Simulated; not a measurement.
## Trial structures of NaCa₄Lu₃: starts and ends

All numbers below come from DFT PBE, scalar-relativistic, plane waves, PAW. All cells share a 420 eV cutoff and Γ-centred k meshes spaced about 0.3 Å⁻¹ or finer (0.25 for metals, 2π included). No spin polarisation in the final relaxations.

Each guess was relaxed in cell and atoms at zero pressure, within the symmetry of its start. Temperature and zero-point effects are left out. Coordination counts all near atoms (those within 1.25 times the shortest distance at each site; a plus sign parts nearer from farther groups; a slash parts the counts of unlike sites).

| guess | made from | start group | V start (Å³/atom) | end group | V end (Å³/atom) | coordination at the end | gap on mesh (eV) | E over the lowest end (meV/atom) |
| --- | --- | --- | --- | --- | --- | --- | --- | --- |
| 1 | random cell | I4/mmm | 28.2 | I4/mmm | 35.2 | Na 8+6, Ca 14, Lu 10+4/14 | 0 | 61 |
| 2 | Al4Ni3Pt type | P4/mmm | 21.8 | P4/mmm | 35.8 | Na 12, Ca 12, Lu 12 | 0 | 0 |
| 3 | random cell | R-3m | 27.9 | R-3m | 35.6 | Na 12, Ca 12, Lu 12 | 0 | 61 |
| 4 | random cell | Im-3m | 24.7 | ? | ? | ? | ? | ? |

Guess 4 as it starts:

```yaml
crystal:
  lattice:
    - [-3.66948, 3.66948, 3.66948]
    - [3.66948, -3.66948, 3.66948]
    - [3.66948, 3.66948, -3.66948]
  atoms:
    - { symbol: Na, position: [0.00000, 0.00000, 0.00000] }
    - { symbol: Ca, position: [0.50000, 0.50000, 0.50000] }
    - { symbol: Ca, position: [0.00000, 0.00000, 0.50000] }
    - { symbol: Ca, position: [0.00000, 0.50000, 0.00000] }
    - { symbol: Ca, position: [0.50000, 0.00000, 0.00000] }
    - { symbol: Lu, position: [0.00000, 0.50000, 0.50000] }
    - { symbol: Lu, position: [0.50000, 0.00000, 0.50000] }
    - { symbol: Lu, position: [0.50000, 0.50000, 0.00000] }
```

Task: Fill in the missing row: what does this guess relax into, and where does it rank?

Result: It ends in space group Im-3m (No. 229), with a = 8.238 Å, 34.9 Å³/atom and no gap. It lies 72 meV/atom over the lowest end, above guess 1 and so the highest of the set. Counting all near atoms, this end has Na 8+6, Ca 8+6, Lu 8+6 and the lowest (guess 2) has Na 12, Ca 12, Lu 12.

```
Na Ca Lu
1.0
    -4.11910    4.11910    4.11910
     4.11910   -4.11910    4.11910
     4.11910    4.11910   -4.11910
Na Ca Lu
1 4 3
Direct
  0.00000 0.00000 0.00000
  0.50000 0.50000 0.50000
  0.00000 0.00000 0.50000
  0.00000 0.50000 0.00000
  0.50000 0.00000 0.00000
  0.00000 0.50000 0.50000
  0.50000 0.00000 0.50000
  0.50000 0.50000 0.00000
```

Formation energies are uncorrected and refer to the elements' standard structures at the same level.

Task: Is the lowest end bound against the elements?

Result: No: its formation energy is +0.17 eV/atom. It can't be a ground state, since the elements alone are lower.

The k mesh leaves some 4 meV/atom of noise in the energy of each metallic cell. A magnetic state wasn't ruled out in cells without spin, among them P4/mmm, R-3m, I4/mmm, Im-3m. With atoms moved at random, P4/mmm came back. Without a clear test, and held by symmetry: R-3m, I4/mmm and Im-3m. A lower structure may well exist outside this small set. Some structure types and database cells were kept out of the candidates from the start, so a known form may be missing.

Run times: 8 of the runs behind this (PBE cell relaxation; inputs of 8 atoms) needed 26 s to 18 min of wall time each (median 2.7 min), on one thread of Arm Neoverse V2. Launch command: `dft run input.yaml --threads 1 --pin off --max-ram 2560MiB --backend cpu --events-out ev --progress --plain --runs-dir out`. The hosts were shared, and the program was a development build.
